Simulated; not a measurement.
Level of theory: DFT PBE, scalar-relativistic, plane waves, PAW. Several structures of CaF were relaxed, and the powder pattern of one of them was computed from 10° to 70° in 2θ (λ = 1.5406 Å; lines under 1 % are left out).

Cu Kα1 powder pattern (kinematic, no thermal factors).
2θ (°) (relative intensity): 25.77 (100), 28.01 (64), 29.39 (100), 38.42 (39), 45.43 (74), 50.43 (64), 52.96 (11), 54.23 (50), 55.04 (15), 57.90 (2), 60.98 (8), 64.41 (2)

Problem. Which structure gives it?
1. Space group Cmmm (No. 65), orthorhombic, a = 3.311 Å, b = 8.115 Å, c = 3.446 Å. Ca has 4 F at 2.39 Å; F is surrounded by 4 Ca at 2.39 Å.
2. Space group P6_3mc (No. 186), hexagonal, a = 3.990 Å, c = 6.365 Å. Ca has 4 F at 2.42–2.44 Å; around F lie 4 Ca at 2.42–2.44 Å.
3. Space group P4/mmm (No. 123), tetragonal, a = 4.029 Å, c = 4.265 Å. Ca has 2 F at 2.13 Å; F is surrounded by 2 Ca at 2.13 Å.
4. Space group P-3m1 (No. 164), trigonal, a = 3.851 Å, c = 6.461 Å. Ca is surrounded by 4 F at 2.37–2.45 Å; F is surrounded by 4 Ca at 2.37–2.45 Å and 3 F at 2.76 Å.

Solution. 2. Its strongest line, at 2θ = 25.77°, has d = λ/(2 sin θ) = 3.455 Å and is the (1 0 0) reflection of the conventional P6_3mc cell with a = 3.990 Å, c = 6.365 Å. The others have their strongest lines at 21.9° (1); 22.0° (3); 26.7° (4).

The cells needn't be stable.
